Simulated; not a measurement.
# ZnSnO3 (cubic perovskite type): maximally localised Wannier functions, part 2 of 3

Aim: build maximally localised Wannier functions for ZnSnO3 (cubic perovskite type) from several sets of trial orbitals, and check spreads and centres, and how well the models interpolate the bands. Plan: PBE, anion s p, 4×4×4; PBE, anion s p, 6×6×6; PBE, anion p, 4×4×4; PBE, metal d and anion p, 4×4×4; PBE, metal d, 4×4×4; r2SCAN, anion s p, 4×4×4; r2SCAN, metal d, 4×4×4; r2SCAN, metal d and anion p, 4×4×4 (level, trial orbitals, Wannier mesh).

Plane waves, PAW; no spin-orbit coupling unless a run is so named. Earlier steps stand in the parts before.

### 4 PBE, anion p, 4×4×4

File input.yaml:

```yaml
crystal:
  lattice:
    - [3.9731655901, 0.0, 0.0]
    - [0.0, 3.9731655901, 0.0]
    - [0.0, 0.0, 3.9731655901]
  atoms:
    - { symbol: Zn, position: [0.0, 0.0, 0.0] }
    - { symbol: Sn, position: [0.5, 0.5, 0.5] }
    - { symbol: O, position: [0.5, 0.5, 0.0] }
    - { symbol: O, position: [0.5, 0.0, 0.5] }
    - { symbol: O, position: [0.0, 0.5, 0.5] }
kpoints:
  mp_grid: { grid: [6, 6, 6] }
  band_path:
    path:
      - [[0.0, 0.0, 0.0], [-1.151034026811e-50, 0.5, -4.847343763366e-35], [0.5, 0.5, -9.694687526733e-35], [0.0, 0.0, 0.0], [0.5, 0.5, 0.5], [-1.151034026811e-50, 0.5, -4.847343763366e-35]]
      - [[0.5, 0.5, 0.5], [0.5, 0.5, -9.694687526733e-35]]
    npoints: 10
hamiltonian:
  xc: pbe
scf:
  occupations: { method: fermi_dirac, width: 0.02 }
  n_extra_bands: 6
output:
  forces: false
  stress: false
  eigenvalues: true
  wannier:
    kmesh: [4, 4, 4]
    projections: [{ species: O, l: p, shell: 2 }]
    minimise: true
    write_hr: true
    conv_tol: 1.0e-08
    max_iter: 3000
```

On the command line:

```bash
$ dft run input.yaml --threads 2 --pin off --max-ram 29491MiB --backend cpu --events-out ev --progress --plain --runs-dir out
```

Log:

```text
scf.n_extra_bands = 6 over 22 filled bands (N_el = 44.0): the run solves 28 bands
Engine: dft, x86_64-unknown-linux-gnu
Pseudopotentials: kind: paw
Pseudopotential: Zn, paw, valence charge 12, recommended cutoff 420 eV (normal), Zn.paw
Pseudopotential: Sn, paw, valence charge 14, recommended cutoff 420 eV (normal), Sn.paw
Pseudopotential: O, paw, valence charge 6, recommended cutoff 420 eV (normal), O.paw
Functional definition: PBE
  parameter kappa = 0.804
  parameter beta = 0.06672455060314922
  exchange = pbe_x(kappa = kappa, mu = beta*pi^2/3)
  correlation = pbe_c(beta = beta)
Crystal: 5 atoms, lattice volume = 62.721 Å³
Basis set: ecut = 420 eV, 1237 PW (Γ)
Bands: 28, of which v1, the nominal top of the filled ones, is band 22 counted from 1 (21 counted from 0)
Symmetry: 48 space group operations
Space group: Pm-3m (ITA 221), of the structure as read, at distance tolerance 4.0e-5 Å
k-points: 20 of 216
Non-local potential: Zn, projectors of the file, l = 0: 2, l = 1: 2, l = 2: 3, l = 3: 1
Non-local potential: Sn, projectors of the file, l = 0: 2, l = 1: 2, l = 2: 2, l = 3: 2
Non-local potential: O, projectors of the file, l = 0: 2, l = 1: 2, l = 2: 1
PAW form: soft (Blöchl's): semilocal exchange-correlation on the pseudo side does not see the compensation charge
PAW one-centre angular grid: Zn, 590 points (default); XC on 64 Gauss nodes
PAW one-centre angular grid: Sn, 590 points (default); XC on 64 Gauss nodes
PAW one-centre angular grid: O, 110 points (default); XC on 64 Gauss nodes
Initial density: superposition of atomic densities (neutral atoms: chi_scale 0, normalization atom), corrected by the library's trained network
Initial wavefunctions: pseudopotential atomic-orbital guess
Functional: x = pbe(κ = 0.804, μ = 0.2195149727645171), c = pbe(β = 0.06672455060314922)
SCF iter   1: F=—  HF=-11042.201410 eV  |F-HF|=—  |Δ(HF+E_count)|=         —  Δρ=6.39e-3  dr2=3.78e-2  ethr=1.77e-3  ⟨swp⟩=6.0  Hψ=2521  notcnv=0
preconditioner: auto → Resta (q_TF=auto, 2.572 Å⁻¹)  ε∞=4.7  [insulator: Δε(μ)=0.191 eV  Ē_g=16.209 eV  σ=0.020 eV  W_gap=0.61  n_scr=18 (ndim 8)  ℏωp=31.1 eV  f_vac=0.000  D(μ)=0.79/eV (n_scr^D=0)  ε∞_Penn≈4.7]
SCF iter   2: F=—  HF=-11042.195441 eV  |F-HF|=—  |Δ(HF+E_count)|=   5.97e-3  Δρ=3.51e-3  dr2=1.29e-2  ethr=8.60e-5  ⟨swp⟩=2.0  Hψ=885  notcnv=0  defer=16
SCF iter   3: F=—  HF=-11042.191703 eV  |F-HF|=—  |Δ(HF+E_count)|=   3.74e-3  Δρ=7.74e-4  dr2=1.03e-3  ethr=2.94e-5  ⟨swp⟩=2.8  Hψ=910  notcnv=0  defer=19
SCF iter   4: F=—  HF=-11042.191422 eV  |F-HF|=—  |Δ(HF+E_count)|=   2.81e-4  Δρ=6.53e-4  dr2=1.28e-4  ethr=2.35e-6  ⟨swp⟩=2.0  Hψ=905  notcnv=0  defer=19
SCF iter   5: F=—  HF=-11042.191334 eV  |F-HF|=—  |Δ(HF+E_count)|=   8.83e-5  Δρ=1.60e-4  dr2=7.00e-6  ethr=2.91e-7  ⟨swp⟩=2.0  Hψ=681  notcnv=0  defer=19
SCF iter   6: F=—  HF=-11042.191338 eV  |F-HF|=—  |Δ(HF+E_count)|=   4.48e-6  Δρ=2.80e-5  dr2=2.93e-7  ethr=1.59e-8  ⟨swp⟩=2.0  Hψ=760  notcnv=0  defer=19
SCF iter   7: F=-11042.191338 eV  HF=-11042.191338 eV  |F-HF|=4.78e-9  |Δ(HF+E_count)|=   4.76e-8  Δρ=3.62e-6  dr2=3.87e-9  ethr=2.27e-10  ⟨swp⟩=7.1  Hψ=1674  notcnv=0
the search or the solves at the SCF's close seem to have found levels that the self-consistency loop had missed (the run counts 1). By its estimate they hold under 1e-12 electrons; where the run keeps them, the occupations were computed again with them
SCF 1 converged in 7 iterations: F = -11042.191338 eV  dr2 = 3.87e-9
NSCF: frozen V_eff on 62 k-points
NSCF: frozen V_eff on 13 k-points
the Wannier pass solved 13 of the 64 points of its mesh, and has the states at the others by symmetry: states obtained by the crystal's operations at points that were solved too leave a residual of 2.69e-13 eV (read by the count's bands and the next), within 4.17e-6 eV
NSCF: frozen V_eff on 13 k-points
the Wannier pass solved 13 of the 64 points of its mesh, and has the states at the others by symmetry: states obtained by the crystal's operations at points that were solved too leave a residual of 2.55e-13 eV (read by the count's bands and the next), within 4.17e-6 eV
SCF converged after 7 iterations
Free energy (F): -11042.191338 eV
Harris-Foulkes:  -11042.191338 eV  (|F-HF|=4.78e-9)
Internal energy: -11042.189967 eV  (E = F + TS)
E sigma→0 (E₀):  -11042.190652 eV
Entropy (-TS):   -0.001371 eV (-0.274 meV/atom)
Fermi energy:    8.212684 eV
--- Per-component energies (eV) ---
  E_band       = -49.968941
  E_kinetic    = 845.823466
  E_local      = -3420.055562  (includes V_loc(G=0)·N_el)
  E_nonlocal   = 738.459178
  E_hartree    = 1551.821688
  E_xc         = -733.899610
  E_vxc        = -422.320277  (∫ρ·V_xc dr)
  E_paw        = -6461.037912  (= ΣΔE_a)
  E_vpaw       = -895.524580  (= ΣTr[D̂ρ^β])
  E_aug_tail   = 0.006927  (compensation charges beyond the density's cutoff)
  E_ewald      = -3563.308141
  E_smearing   = -0.001371  (= −TS)
  E_closure    = 0.000000  (closes the sum)
  Σ components = -11042.191338   (vs F -11042.191338, Δ=0.00e0)
--- Band table (eV; the first three rows and the last of 20) ---
  k-point 0: bands = ["-12.5906", "-12.5906", "-11.3271", "-11.3271", "-11.3271", "-10.4403", "-6.3794", "-6.3794", "1.7601", "1.7601", "1.7843", "1.7843", "1.7843", "2.7783", "2.7783", "2.7783", "6.9021", "6.9021", "6.9021", "7.0749", "7.0749", "7.0749", "7.1765", "10.7972", "17.3392", "17.3392", "17.3392", "18.7724"]
  k-point 1: bands = ["-12.5892", "-12.4909", "-11.3342", "-11.3342", "-11.3268", "-10.3130", "-6.8330", "-6.3733", "1.7367", "1.7367", "1.7412", "1.7714", "1.7846", "2.9229", "2.9229", "2.9443", "5.8250", "6.8514", "6.8514", "7.0080", "7.0683", "7.0683", "8.2828", "11.5917", "15.9596", "17.0220", "17.0220", "19.1762"]
  k-point 2: bands = ["-12.5864", "-12.2897", "-11.3482", "-11.3482", "-11.3264", "-9.8747", "-7.8832", "-6.3611", "1.6617", "1.6617", "1.7030", "1.7852", "1.7959", "3.2147", "3.2147", "3.3418", "4.7810", "6.6585", "6.6585", "6.8829", "7.1242", "7.1242", "9.5853", "13.1648", "14.4326", "16.4952", "16.4952", "20.1015"]
  k-point 19: bands = ["-11.7310", "-11.7310", "-11.3855", "-11.3855", "-11.3855", "-8.7623", "-8.7623", "-8.7623", "-1.0958", "1.7976", "1.7976", "1.7976", "1.8240", "1.8240", "4.6276", "4.6276", "4.6276", "7.5799", "7.5799", "8.0143", "8.1684", "8.1684", "8.1684", "16.3478", "16.3478", "16.3478", "16.3767", "16.3767"]
Wannier search: line search 1 of at most 3000: gauge-dependent spread (as the search counts it) 0.2101997 Å², largest recent change 1.3e-2 Å² and fall left 4.8e-6 Å² against conv_tol 1.0e-8 Å², 0 stops escaped
```

It took 4.2 s on 2 threads of AMD EPYC 7R13 (Zen 3), shared host; peak memory 0.48 GiB.

wannier.win, as written (k points left out):

```
! dft wannier90 interface
! projections by site (counted from 0) and shell: 2 2P, 3 2P, 4 2P
! states of the run's bands (counted from 1): combinations of 9-23
! their least projectability: 0.6664
num_bands = 9
num_wann  = 9
num_iter  = 2000
conv_tol = 1e-8
conv_window = 5
guiding_centres = true
write_hr = true

begin unit_cell_cart
Ang
  3.9731655901  0.0  0.0
  0.0  3.9731655901  0.0
  0.0  0.0  3.9731655901
end unit_cell_cart

begin atoms_frac
Zn  0.0  0.0  0.0
Sn  0.5  0.5  0.5
O  0.5  0.5  0.0
O  0.5  0.0  0.5
O  0.0  0.5  0.5
end atoms_frac

mp_grid = 4 4 4
```

wannier.win names the bands that the functions span: combinations of 9-23 (counted from 1; 22 are filled by count, though the bands overlap). Combinations are drawn from entangled bands, so such a model needn't follow any one band.

The head of wannier.spreads.toml:

```toml
omega_i_ang2 = 12.194252438681662
omega_d_ang2 = 0.000000000000000000000000023793412565677496
omega_od_ang2 = 0.21019431292574545
omega_total_ang2 = 12.404446751607408
least_projectability = 0.6663998518496809
b_vectors_match_mmn = true
n_iter = 7
converged = true
rejected_fitted_steps = 0
```

The functions (centres in Å, on-site energies from the highest level of the last filled band):

```csv
n,x,y,z,spread (Å²),on-site (eV),nearest atoms,distance (Å)
1,1.987,1.987,0.000,1.809,-4.081,O3,0.00
2,1.987,1.987,0.000,1.163,-1.923,O3,0.00
3,1.987,1.987,0.000,1.163,-1.923,O3,0.00
4,1.987,0.000,1.987,1.163,-1.923,O4,0.00
5,1.987,0.000,1.987,1.163,-1.923,O4,0.00
6,1.987,0.000,1.987,1.809,-4.081,O4,0.00
7,0.000,1.987,1.987,1.163,-1.923,O5,0.00
8,0.000,1.987,1.987,1.809,-4.081,O5,0.00
9,0.000,1.987,1.987,1.163,-1.923,O5,0.00
```

The largest hoppings ⟨m, 0|H|n, R⟩, one of each Hermitian pair (signs follow the phases of the functions):

```csv
m,n,R,distance (Å),t (eV)
1,6,0 1 0,2.81,0.751
6,1,0 0 1,2.81,0.751
1,6,0 0 0,2.81,-0.751
1,6,0 1 -1,2.81,-0.751
1,8,1 0 0,2.81,0.751
8,1,0 0 1,2.81,0.751
1,8,0 0 0,2.81,-0.751
1,8,1 0 -1,2.81,-0.751
6,8,0 0 0,2.81,-0.751
6,8,1 -1 0,2.81,-0.751
8,6,0 1 0,2.81,0.751
6,8,1 0 0,2.81,0.751
5,9,1 -1 0,2.81,-0.491
5,9,0 0 0,2.81,-0.491
```

Interpolated bands at the corners of the path, eV from the highest level of the last filled band (the lowest 1 left out):

```csv
point,e2,e3,e4,e5,e6,e7,e8,e9
Γ,-5.40,-5.40,-1.28,-1.28,-1.28,-1.10,-1.10,-1.10
X,-4.81,-4.41,-3.93,-1.64,-1.64,-1.36,-1.02,-1.02
M,-4.55,-4.18,-2.43,-2.43,-1.32,-1.32,-0.61,0.00
Γ,-5.40,-5.40,-1.28,-1.28,-1.28,-1.10,-1.10,-1.10
R,-3.55,-3.55,-3.55,-0.60,-0.60,-0.01,-0.01,-0.01
X,-4.81,-4.41,-3.93,-1.64,-1.64,-1.36,-1.02,-1.02
R,-3.55,-3.55,-3.55,-0.60,-0.60,-0.01,-0.01,-0.01
M,-4.55,-4.18,-2.43,-2.43,-1.32,-1.32,-0.61,0.00
```

Along the path each interpolated band stays within 0.17, 0.09, 0.11, 0.33, 0.02, 0.02, 0.03, 0.03, 0.01 eV of the nearest computed level, from the lowest band up.

### 5 PBE, metal d and anion p, 4×4×4

input.yaml, as its differences from that of step 4:

```diff
@@ -29,3 +29,3 @@
     kmesh: [4, 4, 4]
-    projections: [{ species: O, l: p, shell: 2 }]
+    projections: [{ species: Zn, l: d, shell: 3 }, { species: O, l: p, shell: 2 }]
     minimise: true
```

On the command line:

```bash
$ dft run input.yaml --threads 2 --pin off --max-ram 29491MiB --backend cpu --events-out ev --progress --plain --runs-dir out
```

Log:

```text
scf.n_extra_bands = 6 over 22 filled bands (N_el = 44.0): the run solves 28 bands
Engine: dft, x86_64-unknown-linux-gnu
Pseudopotentials: kind: paw
Pseudopotential: Zn, paw, valence charge 12, recommended cutoff 420 eV (normal), Zn.paw
Pseudopotential: Sn, paw, valence charge 14, recommended cutoff 420 eV (normal), Sn.paw
Pseudopotential: O, paw, valence charge 6, recommended cutoff 420 eV (normal), O.paw
Functional definition: PBE
  parameter kappa = 0.804
  parameter beta = 0.06672455060314922
  exchange = pbe_x(kappa = kappa, mu = beta*pi^2/3)
  correlation = pbe_c(beta = beta)
Crystal: 5 atoms, lattice volume = 62.721 Å³
Basis set: ecut = 420 eV, 1237 PW (Γ)
Bands: 28, of which v1, the nominal top of the filled ones, is band 22 counted from 1 (21 counted from 0)
Symmetry: 48 space group operations
Space group: Pm-3m (ITA 221), of the structure as read, at distance tolerance 4.0e-5 Å
k-points: 20 of 216
Non-local potential: Zn, projectors of the file, l = 0: 2, l = 1: 2, l = 2: 3, l = 3: 1
Non-local potential: Sn, projectors of the file, l = 0: 2, l = 1: 2, l = 2: 2, l = 3: 2
Non-local potential: O, projectors of the file, l = 0: 2, l = 1: 2, l = 2: 1
PAW form: soft (Blöchl's): semilocal exchange-correlation on the pseudo side does not see the compensation charge
PAW one-centre angular grid: Zn, 590 points (default); XC on 64 Gauss nodes
PAW one-centre angular grid: Sn, 590 points (default); XC on 64 Gauss nodes
PAW one-centre angular grid: O, 110 points (default); XC on 64 Gauss nodes
Initial density: superposition of atomic densities (neutral atoms: chi_scale 0, normalization atom), corrected by the library's trained network
Initial wavefunctions: pseudopotential atomic-orbital guess
Functional: x = pbe(κ = 0.804, μ = 0.2195149727645171), c = pbe(β = 0.06672455060314922)
SCF iter   1: F=—  HF=-11042.201410 eV  |F-HF|=—  |Δ(HF+E_count)|=         —  Δρ=6.39e-3  dr2=3.78e-2  ethr=1.77e-3  ⟨swp⟩=6.0  Hψ=2521  notcnv=0
preconditioner: auto → Resta (q_TF=auto, 2.572 Å⁻¹)  ε∞=4.7  [insulator: Δε(μ)=0.191 eV  Ē_g=16.209 eV  σ=0.020 eV  W_gap=0.61  n_scr=18 (ndim 8)  ℏωp=31.1 eV  f_vac=0.000  D(μ)=0.79/eV (n_scr^D=0)  ε∞_Penn≈4.7]
SCF iter   2: F=—  HF=-11042.195441 eV  |F-HF|=—  |Δ(HF+E_count)|=   5.97e-3  Δρ=3.51e-3  dr2=1.29e-2  ethr=8.60e-5  ⟨swp⟩=2.0  Hψ=885  notcnv=0  defer=16
SCF iter   3: F=—  HF=-11042.191703 eV  |F-HF|=—  |Δ(HF+E_count)|=   3.74e-3  Δρ=7.74e-4  dr2=1.03e-3  ethr=2.94e-5  ⟨swp⟩=2.8  Hψ=910  notcnv=0  defer=19
SCF iter   4: F=—  HF=-11042.191422 eV  |F-HF|=—  |Δ(HF+E_count)|=   2.81e-4  Δρ=6.53e-4  dr2=1.28e-4  ethr=2.35e-6  ⟨swp⟩=2.0  Hψ=905  notcnv=0  defer=19
SCF iter   5: F=—  HF=-11042.191334 eV  |F-HF|=—  |Δ(HF+E_count)|=   8.83e-5  Δρ=1.60e-4  dr2=7.00e-6  ethr=2.91e-7  ⟨swp⟩=2.0  Hψ=681  notcnv=0  defer=19
SCF iter   6: F=—  HF=-11042.191338 eV  |F-HF|=—  |Δ(HF+E_count)|=   4.48e-6  Δρ=2.80e-5  dr2=2.93e-7  ethr=1.59e-8  ⟨swp⟩=2.0  Hψ=760  notcnv=0  defer=19
SCF iter   7: F=-11042.191338 eV  HF=-11042.191338 eV  |F-HF|=4.78e-9  |Δ(HF+E_count)|=   4.76e-8  Δρ=3.62e-6  dr2=3.87e-9  ethr=2.27e-10  ⟨swp⟩=7.1  Hψ=1674  notcnv=0
the search or the solves at the SCF's close seem to have found levels that the self-consistency loop had missed (the run counts 1). By its estimate they hold under 1e-12 electrons; where the run keeps them, the occupations were computed again with them
SCF 1 converged in 7 iterations: F = -11042.191338 eV  dr2 = 3.87e-9
NSCF: frozen V_eff on 62 k-points
NSCF: frozen V_eff on 13 k-points
the Wannier pass solved 13 of the 64 points of its mesh, and has the states at the others by symmetry: states obtained by the crystal's operations at points that were solved too leave a residual of 2.69e-13 eV (read by the count's bands and the next), within 4.17e-6 eV
NSCF: frozen V_eff on 13 k-points
the Wannier pass solved 13 of the 64 points of its mesh, and has the states at the others by symmetry: states obtained by the crystal's operations at points that were solved too leave a residual of 3.36e-13 eV (read by the count's bands and the next), within 4.17e-6 eV
SCF converged after 7 iterations
Free energy (F): -11042.191338 eV
Harris-Foulkes:  -11042.191338 eV  (|F-HF|=4.78e-9)
Internal energy: -11042.189967 eV  (E = F + TS)
E sigma→0 (E₀):  -11042.190652 eV
Entropy (-TS):   -0.001371 eV (-0.274 meV/atom)
Fermi energy:    8.212684 eV
--- Per-component energies (eV) ---
  E_band       = -49.968941
  E_kinetic    = 845.823466
  E_local      = -3420.055562  (includes V_loc(G=0)·N_el)
  E_nonlocal   = 738.459178
  E_hartree    = 1551.821688
  E_xc         = -733.899610
  E_vxc        = -422.320277  (∫ρ·V_xc dr)
  E_paw        = -6461.037912  (= ΣΔE_a)
  E_vpaw       = -895.524580  (= ΣTr[D̂ρ^β])
  E_aug_tail   = 0.006927  (compensation charges beyond the density's cutoff)
  E_ewald      = -3563.308141
  E_smearing   = -0.001371  (= −TS)
  E_closure    = 0.000000  (closes the sum)
  Σ components = -11042.191338   (vs F -11042.191338, Δ=0.00e0)
--- Band table (eV; the first three rows and the last of 20) ---
  k-point 0: bands = ["-12.5906", "-12.5906", "-11.3271", "-11.3271", "-11.3271", "-10.4403", "-6.3794", "-6.3794", "1.7601", "1.7601", "1.7843", "1.7843", "1.7843", "2.7783", "2.7783", "2.7783", "6.9021", "6.9021", "6.9021", "7.0749", "7.0749", "7.0749", "7.1765", "10.7972", "17.3392", "17.3392", "17.3392", "18.7724"]
  k-point 1: bands = ["-12.5892", "-12.4909", "-11.3342", "-11.3342", "-11.3268", "-10.3130", "-6.8330", "-6.3733", "1.7367", "1.7367", "1.7412", "1.7714", "1.7846", "2.9229", "2.9229", "2.9443", "5.8250", "6.8514", "6.8514", "7.0080", "7.0683", "7.0683", "8.2828", "11.5917", "15.9596", "17.0220", "17.0220", "19.1762"]
  k-point 2: bands = ["-12.5864", "-12.2897", "-11.3482", "-11.3482", "-11.3264", "-9.8747", "-7.8832", "-6.3611", "1.6617", "1.6617", "1.7030", "1.7852", "1.7959", "3.2147", "3.2147", "3.3418", "4.7810", "6.6585", "6.6585", "6.8829", "7.1242", "7.1242", "9.5853", "13.1648", "14.4326", "16.4952", "16.4952", "20.1015"]
  k-point 19: bands = ["-11.7310", "-11.7310", "-11.3855", "-11.3855", "-11.3855", "-8.7623", "-8.7623", "-8.7623", "-1.0958", "1.7976", "1.7976", "1.7976", "1.8240", "1.8240", "4.6276", "4.6276", "4.6276", "7.5799", "7.5799", "8.0143", "8.1684", "8.1684", "8.1684", "16.3478", "16.3478", "16.3478", "16.3767", "16.3767"]
Wannier search: line search 1 of at most 3000: gauge-dependent spread (as the search counts it) 0.2096395 Å², largest recent change 2.3e-2 Å² and fall left 5.1e-6 Å² against conv_tol 1.0e-8 Å², 0 stops escaped
```

It took 4.8 s on 2 threads of AMD EPYC 7R13 (Zen 3), shared host; peak memory 0.49 GiB.

wannier.win, as written (k points left out):

```
! dft wannier90 interface
! projections by site (counted from 0) and shell: 0 3D, 2 2P, 3 2P, 4 2P
! states of the run's bands (counted from 1): combinations of 9-23
! their least projectability: 0.7284
num_bands = 14
num_wann  = 14
num_iter  = 2000
conv_tol = 1e-8
conv_window = 5
guiding_centres = true
write_hr = true

begin unit_cell_cart
Ang
  3.9731655901  0.0  0.0
  0.0  3.9731655901  0.0
  0.0  0.0  3.9731655901
end unit_cell_cart

begin atoms_frac
Zn  0.0  0.0  0.0
Sn  0.5  0.5  0.5
O  0.5  0.5  0.0
O  0.5  0.0  0.5
O  0.0  0.5  0.5
end atoms_frac

mp_grid = 4 4 4
```

wannier.win names the bands that the functions span: combinations of 9-23 (counted from 1; 22 are filled by count, though the bands overlap). Combinations are drawn from entangled bands, so such a model needn't follow any one band.

The head of wannier.spreads.toml:

```toml
omega_i_ang2 = 11.30089072331716
omega_d_ang2 = 0.00000000000000000000000000011438023931958671
omega_od_ang2 = 0.2096297178727911
omega_total_ang2 = 11.510520441189952
least_projectability = 0.7283944586112376
b_vectors_match_mmn = true
n_iter = 7
converged = true
rejected_fitted_steps = 0
```

The functions (centres in Å, on-site energies from the highest level of the last filled band):

```csv
n,x,y,z,spread (Å²),on-site (eV),nearest atoms,distance (Å)
1,0.000,0.000,0.000,0.303,-6.371,Zn1,0.00
2,0.000,0.000,0.000,0.307,-6.366,Zn1,0.00
3,0.000,0.000,0.000,0.307,-6.366,Zn1,0.00
4,0.000,0.000,0.000,0.303,-6.371,Zn1,0.00
5,0.000,0.000,0.000,0.307,-6.366,Zn1,0.00
6,1.987,1.987,0.000,1.222,-4.096,O3,0.00
7,1.987,1.987,0.000,1.053,-1.971,O3,0.00
8,1.987,1.987,0.000,1.053,-1.971,O3,0.00
9,1.987,0.000,1.987,1.053,-1.971,O4,0.00
10,1.987,0.000,1.987,1.053,-1.971,O4,0.00
11,1.987,0.000,1.987,1.222,-4.096,O4,0.00
12,0.000,1.987,1.987,1.053,-1.971,O5,0.00
13,0.000,1.987,1.987,1.222,-4.096,O5,0.00
14,0.000,1.987,1.987,1.053,-1.971,O5,0.00
```

The largest hoppings ⟨m, 0|H|n, R⟩, one of each Hermitian pair (signs follow the phases of the functions):

```csv
m,n,R,distance (Å),t (eV)
6,13,0 0 0,2.81,-0.751
6,13,1 0 -1,2.81,-0.751
11,6,0 0 1,2.81,0.751
6,11,0 1 0,2.81,0.751
13,6,0 0 1,2.81,0.751
6,13,1 0 0,2.81,0.751
6,11,0 0 0,2.81,-0.751
6,11,0 1 -1,2.81,-0.751
```

Interpolated bands at the corners of the path, eV from the highest level of the last filled band (the lowest 6 left out):

```csv
point,e7,e8,e9,e10,e11,e12,e13,e14
Γ,-5.40,-5.40,-1.28,-1.28,-1.28,-1.10,-1.10,-1.10
X,-4.81,-4.41,-3.93,-1.64,-1.64,-1.36,-1.02,-1.02
M,-4.55,-4.18,-2.43,-2.43,-1.32,-1.32,-0.61,0.00
Γ,-5.40,-5.40,-1.28,-1.28,-1.28,-1.10,-1.10,-1.10
R,-3.55,-3.55,-3.55,-0.60,-0.60,-0.01,-0.01,-0.01
X,-4.81,-4.41,-3.93,-1.64,-1.64,-1.36,-1.02,-1.02
R,-3.55,-3.55,-3.55,-0.60,-0.60,-0.01,-0.01,-0.01
M,-4.55,-4.18,-2.43,-2.43,-1.32,-1.32,-0.61,0.00
```

Along the path each interpolated band stays within 0.00, 0.00, 0.00, 0.00, 0.00, 0.01, 0.08, 0.11, 0.33, 0.02, 0.01, 0.03 and so on, 0.03 at most for the rest, eV of the nearest computed level, from the lowest band up.

[end of part 2 of 3]
